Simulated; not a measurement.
GdSi2 (MoSi2-type structure)

Level of theory: DFT, PBE+U (U_eff = 6 eV on Gd 4f), scalar-relativistic, collinear spin; plane waves to 420 eV with PAW datasets, Γ-centred 12×12×12 mesh, 0.05 eV Gaussian smearing. The datasets are the program's generated set soft_2.

```
Gd Si
1.0
    -1.69895    1.69895    5.07034
     1.69895   -1.69895    5.07034
     1.69895    1.69895   -5.07034
Gd Si
1 2
Direct
  0.00000 0.00000 0.00000
  0.29493 0.29493 0.00000
  0.70507 0.70507 0.00000
```

The cell came from substitution into a structure type; no database entry of this phase was matched, which doesn't show that none exists.

Magnetic state: ferromagnetic, site spin moments Gd 7.29 μB.

The cell has space group I4/mmm (read at 0.01 Å). In it the stress is 0.02, 0.02, -0.09, 0.00, 0.00, 0.00 GPa, so the shape isn't fully relaxed, and the largest force component 0.002 eV/Å. Each change below starts from this cell, without further relaxation. Stress is in GPa, positive in compression, in the order xx, yy, zz, yz, xz, xy; energies are counted from the cell above and are free energies with the smearing's entropy, which match forces and stress in a metal.

Problem. What happens when atom 1 (Gd) is moved by 0.02 Å along y?

Solution. The energy changes by 0.3 meV per cell, and the force on it along the shift is -0.0276 eV/Å (−F/u = 1.38 eV/Å²). Stress: 0.03, 0.02, -0.09, 0.00, 0.00, 0.00.
```
atom  Fx (eV/Å)      Fy      Fz
 Gd1      0.000  -0.028   0.000
 Si2      0.000   0.014  -0.003
 Si3      0.000   0.014   0.003
```

No spin–orbit coupling, a notable omission for heavy elements. The run wasn't fully tested for a lower electronic state. Site moments are of spin, integrated over atomic spheres. The moments were started parallel, and the real magnetic order may be another.

Run times: of two timed runs behind this (inputs of 3 atoms), the shorter needed 58 s of wall time and the longer 68 s, on 2 threads of Arm Neoverse V1. For example: PBE+U single point, 58 s. Launch command: `dft run input.yaml --threads 2 --pin off --max-ram 2662MiB --backend cpu --events-out ev --progress --plain --runs-dir out`. The hosts were shared, so the times are rough. The program was a development build.
